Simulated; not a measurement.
Calculated 17O NMR of the central transition for AlHO₂

Cell: an entry of the Crystallography Open Database (COD), ions relaxed with PBE at fixed cell.

Space group Pnma (No. 62); a = 9.3360, b = 2.8180, c = 4.3280 Å.

| site | Wyckoff | site symmetry | x | y | z |
| --- | --- | --- | --- | --- | --- |
| Al | 4c | .m. | 0.8584 | 0.2500 | 0.0488 |
| H | 4c | .m. | 0.0945 | 0.2500 | 0.4214 |
| O9 | 4c | .m. | 0.1960 | 0.2500 | 0.6994 |
| O13 | 4c | .m. | 0.0549 | 0.2500 | 0.2009 |

One atom of each set is listed.

Level of theory: DFT, r2SCAN, plane waves and PAW, scalar-relativistic, 500 eV cutoff, Γ-centred 3×7×5 k-points, Fermi–Dirac smearing 0.02 eV.

17O has I = 5/2 and Q = -25.58 mb (Pyykkö 2018); at 11.7 T its Larmor frequency is ν₀ = 67.6 MHz. Only the quadrupole interaction is simulated: positions count from each site's isotropic chemical shift, and J coupling is left out, as are shift anisotropy and dipolar coupling, which fast spinning averages.

(1) Give C_Q, η, the quadrupolar product P_Q = |C_Q|(1 + η²/3)^½, the second-order isotropic shift and the breadth of the pattern (fast magic-angle spinning) for each O site.

Results:

(1) 

```json
{"site": "O9", "first shell": "3 Al at 1.85–1.86 Å; also 3 H at 1.53–2.60 Å", "C_Q (MHz)": "1.47", "η": "0.61", "P_Q (MHz)": "1.56", "δ_QIS (ppm)": "-3.20", "breadth (kHz)": "0.500"}
{"site": "O13", "first shell": "1 H at 1.02 Å, 3 Al at 1.95 Å; also 1 Al at 3.03 Å", "C_Q (MHz)": "-4.71", "η": "0.10", "P_Q (MHz)": "4.72", "δ_QIS (ppm)": "-29.2", "breadth (kHz)": "4.37"}
```

δ_QIS = −(ν_Q²/30ν₀²)[I(I+1) − 3/4](1 + η²/3) × 10⁶ ppm with ν_Q = 3|C_Q|/[2I(2I−1)]; it falls as 1/B₀² in ppm, and the breadth as 1/B₀ in kHz.

At O9 V_zz stands upright on the plane through its three neighbours (within 5°). At O13 V_zz points along its shortest bond, to H (within 3°).

The largest force is 0.3 eV/Å, so the atoms aren't at the calculated equilibrium and relaxing them would move these values. The entry's hydrogen positions were far off; the other atoms hardly move on relaxation.

Time and hardware: the run behind this (16 atoms in its input) took 28 s of wall time on one thread of Arm Neoverse V1. Launch command: `dft run input.yaml --threads 1 --pin off --max-ram 2560MiB --backend cpu --events-out ev --progress --plain --runs-dir out`. The host was shared, so the time is rough. The program was a development build.
